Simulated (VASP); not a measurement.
# VASP 6.6.1 run: MgSe

INCAR

```
LWAVE = .FALSE.
NELM = 82
NBANDS = 11
METAGGA = TPSS
IBRION = -1
LREAL = .FALSE.
ENCUT = 520
ISIF = 2
LASPH = .TRUE.
ISMEAR = -1
NSW = 0
SIGMA = 0.02
EDIFF = 1E-8
LCHARG = .FALSE.
ISYM = 1
PREC = Accurate
```

KPOINTS

```
KPOINTS created by Atomic Simulation Environment
0
Gamma
8 8 8
0 0 0
```

POSCAR

```
Mg Se
 1.0000000000000000
     0.0000000000000000    3.0924831457000002    3.0924831457000002
     3.0924831457000002    0.0000000000000000    3.0924831457000002
     3.0924831457000002    3.0924831457000002    0.0000000000000000
 Mg  Se
   1   1
Cartesian
  0.0000000000000000  0.0000000000000000  0.0000000000000000
  1.5462415728500001  1.5462415728500001  1.5462415728500001
```

The recommended PBE PAW datasets give the neutral cell 8 valence electrons.

Command

```
mpirun -np 1 vasp_std
```

Problem. Predict the outcome of this run.

Solution. It converged. Results: gap between bands v and c on the k mesh 2.44 eV; least direct gap on the k mesh 2.44 eV; pressure -3.8 GPa. Band v is the last that the valence electrons fill when counted band by band, and c is the next.

OSZICAR

```
N       E                     dE             d eps       ncg     rms          rms(c)
DAV:   1     0.130783329079E+02    0.13078E+02   -0.30564E+03   638   0.558E+02
DAV:   2    -0.184069897436E+02   -0.31485E+02   -0.30635E+02   761   0.953E+01
DAV:   3    -0.204679306999E+02   -0.20609E+01   -0.20577E+01   766   0.268E+01
DAV:   4    -0.204828215996E+02   -0.14891E-01   -0.14890E-01   740   0.274E+00
DAV:   5    -0.204829500078E+02   -0.12841E-03   -0.12841E-03   749   0.253E-01    0.269E+00
DAV:   6    -0.196761918391E+02    0.80676E+00   -0.43262E-01   638   0.707E+00    0.181E+00
DAV:   7    -0.197056087064E+02   -0.29417E-01   -0.19572E+00   707   0.516E+00    0.129E+00
DAV:   8    -0.196344886594E+02    0.71120E-01   -0.11772E-01   680   0.158E+00    0.976E-01
DAV:   9    -0.196335937773E+02    0.89488E-03   -0.34707E-03   773   0.313E-01    0.856E-01
DAV:  10    -0.196107789271E+02    0.22815E-01   -0.11805E-01   704   0.121E+00    0.261E-01
DAV:  11    -0.196123486462E+02   -0.15697E-02   -0.65902E-03   743   0.410E-01    0.434E-01
DAV:  12    -0.196122578509E+02    0.90795E-04   -0.51735E-05   722   0.410E-02    0.466E-01
DAV:  13    -0.196126845216E+02   -0.42667E-03   -0.23876E-03   698   0.252E-01    0.145E-01
DAV:  14    -0.196123438247E+02    0.34070E-03   -0.11177E-03   701   0.117E-01    0.436E-02
DAV:  15    -0.196123248133E+02    0.19011E-04   -0.42932E-04   749   0.824E-02    0.762E-03
DAV:  16    -0.196123286585E+02   -0.38452E-05   -0.96300E-06   743   0.171E-02    0.128E-02
DAV:  17    -0.196123273018E+02    0.13567E-05   -0.18145E-05   713   0.185E-02    0.356E-03
DAV:  18    -0.196123272823E+02    0.19446E-07   -0.76948E-07   778   0.464E-03    0.116E-03
DAV:  19    -0.196123271934E+02    0.88906E-07   -0.12266E-07   707   0.169E-03    0.833E-04
DAV:  20    -0.196123272088E+02   -0.15369E-07   -0.69030E-09   761   0.597E-04    0.150E-04
DAV:  21    -0.196123272171E+02   -0.82586E-08   -0.11397E-09   671   0.177E-04
   1 F= -.19612327E+02 E0= -.19612327E+02  d E =-.173587E-11
```

On sound settings PBE gives a gap of 2.15 eV on its mesh and a pressure of -3.5 GPa for the intended cell.

Run time: the VASP run behind this (2 atoms in its input) needed 86 s of wall time on one MPI rank of Intel Xeon Platinum 8488C. The host was shared with other jobs, which can slow a run.
